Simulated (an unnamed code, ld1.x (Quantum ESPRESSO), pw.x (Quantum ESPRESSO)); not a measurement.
# C: does the RRKJ potential hold in the solid?

- Element: C
- Generator: ld1.x (Quantum ESPRESSO) 7.5
- Type: norm-conserving RRKJ (Kleinman–Bylander form)
- Functional: LDA (PW92)
- Relativity: scalar-relativistic
- Frozen core: [He]
- Valence charge: 4
- Reference configuration: 2s2 2p1 (charge +1)
- Partial waves: 2s (bound): rc 1.15 bohr; 2p (bound): rc 2.90 bohr; 3d channel at -0.15 Ry: rc 2.75 bohr
- Local potential: the d channel
- Core correction: none

Atomic tests: cutoffs needed: 50 Ry and 70 Ry (the cutoffs (Ry, on a coarse ladder) from which the occupation-weighted sum of valence levels, in a spherical-Bessel basis at the reference potential, stays within 10 and 1 mRy of its value at 400 Ry); ghost test: no extra level below or beside the all-electron valence levels (s, p, d, f tested) (spherical-Bessel basis up to 400 Ry, 20 bohr box); configuration tests: 2 of 9 tests not solved or not reliable.

Crystal test: fcc C in pw.x 7.5, no spin, 18³ k-points, Fermi–Dirac smearing 0.01 Ry, cutoffs 85/340 Ry. The reference is all-electron LAPW (unnamed code) with the same functional, mesh and smearing; V0 and B0 come from Birch–Murnaghan fits to the pressures at five volumes. Errors are pseudo minus all-electron; Δ is the rms difference of the E(V) curves that follow from these fits, minima aligned, over ±6 % about the mean V0. Mesh and smearing are coarse, so the numbers serve the comparison and aren't converged zero-temperature values; the lattice is a test structure that the element need not adopt.

All-electron: a0 = 3.017 Å (V0 = 6.86 Å³/atom), B0 = 179.7 GPa.

How far does the potential miss the all-electron equation of state?

mean pressure error (GPa): +3.36; a0 (Å): 3.038; a0 error (%): +0.69; B0 error (%): -23.0; Δ (meV/atom): 4.8. The largest radius (2.90 bohr) exceeds half the bond length (2.03 bohr), so the spheres overlap, which is one possible source of error among others. This is a poor potential for the solid. Atomic configuration tests: 2 of 9 tests not solved or not reliable.

```json
{"V (Å³/atom)": "6.669", "P all-electron (GPa)": "5.47", "P pseudo (GPa)": "7.08"}
{"V (Å³/atom)": "6.845", "P all-electron (GPa)": "0.53", "P pseudo (GPa)": "3.33"}
{"V (Å³/atom)": "7.020", "P all-electron (GPa)": "-3.87", "P pseudo (GPa)": "-0.23"}
{"V (Å³/atom)": "7.196", "P all-electron (GPa)": "-7.78", "P pseudo (GPa)": "-3.58"}
{"V (Å³/atom)": "7.371", "P all-electron (GPa)": "-11.27", "P pseudo (GPa)": "-6.72"}
```

At the middle volume, how do free energy and pressure move when the wave cutoff is lowered (ecutrho kept at four times it)?

```
cutoff (Ry)  shift of F (meV/atom)  shift of P (GPa)
         38                 +432.0            -27.76
         51                 +106.3             -9.51
         68                  +11.6             -1.69
```

The run at the middle volume (195 k-points, 6 iterations) took about 7 s on one core of a shared host (Neoverse-V2, 96 threads, 742 GiB, load 61).
